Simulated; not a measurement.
**Ti2O3 at a changed volume: Quadrupolar parameters**

The cell is an entry of the Crystallography Open Database (COD), relaxed with PBE at fixed cell and then changed (volume scaled by 1.04, ions relaxed).

```cif
data_Ti2O3
_symmetry_space_group_name_H-M 'R-3c:H'
_symmetry_Int_Tables_number 167
_cell_length_a 5.2168
_cell_length_b 5.2168
_cell_length_c 13.8215
_cell_angle_alpha 90.000
_cell_angle_beta 90.000
_cell_angle_gamma 120.000
loop_
_atom_site_label
_atom_site_type_symbol
_atom_site_symmetry_multiplicity
_atom_site_Wyckoff_symbol
_atom_site_fract_x
_atom_site_fract_y
_atom_site_fract_z
Ti Ti 12 c 0.0000 0.0000 0.3455
O O 18 e 0.6444 0.6667 0.9167
```

One atom of each set is listed; the run and its k-mesh use a cell of 10 atoms with edges of 5.50, 5.50, 5.50 Å.

Level of theory: DFT, PBE, plane waves and PAW, scalar-relativistic, collinear spin, 420 eV cutoff, Γ-centred 9×9×9 k-points, Fermi–Dirac smearing 0.05 eV. Start moments as typed (μB): 1 on each Ti, none on the rest.

Conventions: |V_zz| ≥ |V_yy| ≥ |V_xx|, η = (V_xx − V_yy)/V_zz, C_Q = eQV_zz/h.

⁴⁹Ti: I = 7/2, Q = 247.0 mb; 17O: I = 5/2, Q = -25.58 mb. Quadrupole moments are those of Pyykkö's year-2017 table.

(1) What field gradients does the calculation give at each kind of site?

## Answers

(1) 

```tsv
site	atoms	first shell	V_zz (10²¹ V/m²)	η	C_Q (MHz)
Ti	4	6 O at 2.05–2.09 Å	-2.19	0.00	-13.1
O	6	4 Ti at 2.05–2.09 Å	-2.91	0.01	1.80
```

An axis of threefold or higher order runs through Ti, so V_zz lies along it and η is zero.

With no gap above 0.1 eV, as in a metal, the gradients converge slowly in k; expect changes of a tenth or more on a denser mesh. Semilocal functionals can leave a metal where correlation in the d or f shell opens a gap in the real compound, and that would change the values at and beside Ti. At this changed cell the PBE pressure is -6 GPa. The start moments die out, and the run ends without spin.

The run behind this (10 atoms in its input) took 61 s of wall time on 4 threads of Intel Xeon Platinum 8259CL (Skylake/Cascade Lake), with a peak memory of 1.2 GiB. Command: `dft run input.yaml --threads 4 --pin off --max-ram 8192MiB --backend cpu --events-out ev --progress --plain --runs-dir out`. The host was shared, so the time is rough. The program was a development build.
